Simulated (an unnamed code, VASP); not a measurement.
# Ag: VASP beside the unnamed code

```
Ag
1.0
     0.00000    2.70706    2.70706
     2.70706    0.00000    2.70706
     2.70706    2.70706    0.00000
Ag
2
Direct
  0.50000 0.50000 0.50000
  0.75000 0.75000 0.75000
```

Alike in both runs: task relaxation of cell and atoms; functional PBE; k mesh 6 × 6 × 6; occupations gaussian, width 0.1 eV; no spin polarisation.

```csv
,VASP,unnamed code
version,VASP 6.6.1,unnamed code
potentials or method,"VASP PAW PBE potentials, release 64 (Ag)","scalar-relativistic, plane waves, PAW"
plane-wave cutoff (eV),600,420
valence electrons in the cell,22,38
```

|  | VASP | unnamed code | unnamed code less VASP |
| --- | --- | --- | --- |
| gap on the k mesh at the Fermi level, each at its own relaxed structure (eV) | none | none | - |
| relaxed volume (Å³/atom) | 30.23 | 30.10 | -0.124 |
| relaxed cell length with the largest relative difference (Å) | 4.405 | 4.399 | -0.0061 |
| energy change over the relaxation (meV/atom) | -821 | -835 | -13.9 |

A gap of «none» marks a metal or a gap that the smearing closes. The two sets of potentials don't hold the same shells in valence.

Caveats: the volume moved by over 15 % (VASP).
